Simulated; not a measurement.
Level of theory: DFT, r²SCAN, scalar-relativistic, collinear spin; plane waves to 500 eV with PAW datasets, Γ-centred 10×10×10 mesh, 0.05 eV Gaussian smearing. The datasets are the program's generated set soft_2.

A crystal of composition XTe, relaxed at this level of theory, gives this pattern between 10° and 80°.

Cu Kα1 powder pattern (kinematic, no thermal factors).
```tsv
2θ (°)	relative intensity
25.80	100
29.88	5
42.77	75
50.62	49
53.05	2
62.08	13
68.38	20
70.41	2
78.33	26
```

Problem. Which lattice and cell does the pattern come from?

Solution. Cubic, space group F-43m (No. 216), a = 5.975 Å, b = 5.975 Å, c = 5.975 Å, α = 90.00°, β = 90.00°, γ = 90.00°. The line positions fix the lattice at most, not the space group, and lines under 1 % of the strongest aren't listed; this is the group of the computed cell.

A compound XTe has these computed properties.

```yaml
Band_gap: zero (metallic)
Density_of_states_at_the_Fermi_level: 0.75 states/(eV·atom)
Magnetic_state: non-magnetic
Site_spin_moments: none
Bader_charges: X -0.49; Te 0.49 e
Formation_energy_from_the_elements_0_K_uncorrected: -0.12 eV/atom
Bulk_modulus_Birch–Murnaghan: 97 GPa
Pressure_derivative_B0′: 5.3
```

Sites: X on 4a, Te on 4d.

Problem. Which element is X?
A. Os
B. Pt
C. Hg
D. Au

Solution. B. X is Pt, so the compound is PtTe.

The start was a prototype's sites filled with these elements. The Crystallography Open Database lists the compound in space groups R-3m, P63/mmc, so this is a trial structure.

Scalar-relativistic only: spin–orbit splittings of the heavy atoms' levels are missing.

Cost: 6 of the runs behind this (inputs of 2 atoms) took 21 to 64 s of wall time each (median 25 s), on 2 threads of Arm Neoverse V1. Launch command: `dft run input.yaml --threads 2 --pin off --max-ram 2662MiB --backend cpu --events-out ev --progress --plain --runs-dir out`. The hosts were shared, so the times are rough. The program was a development build.
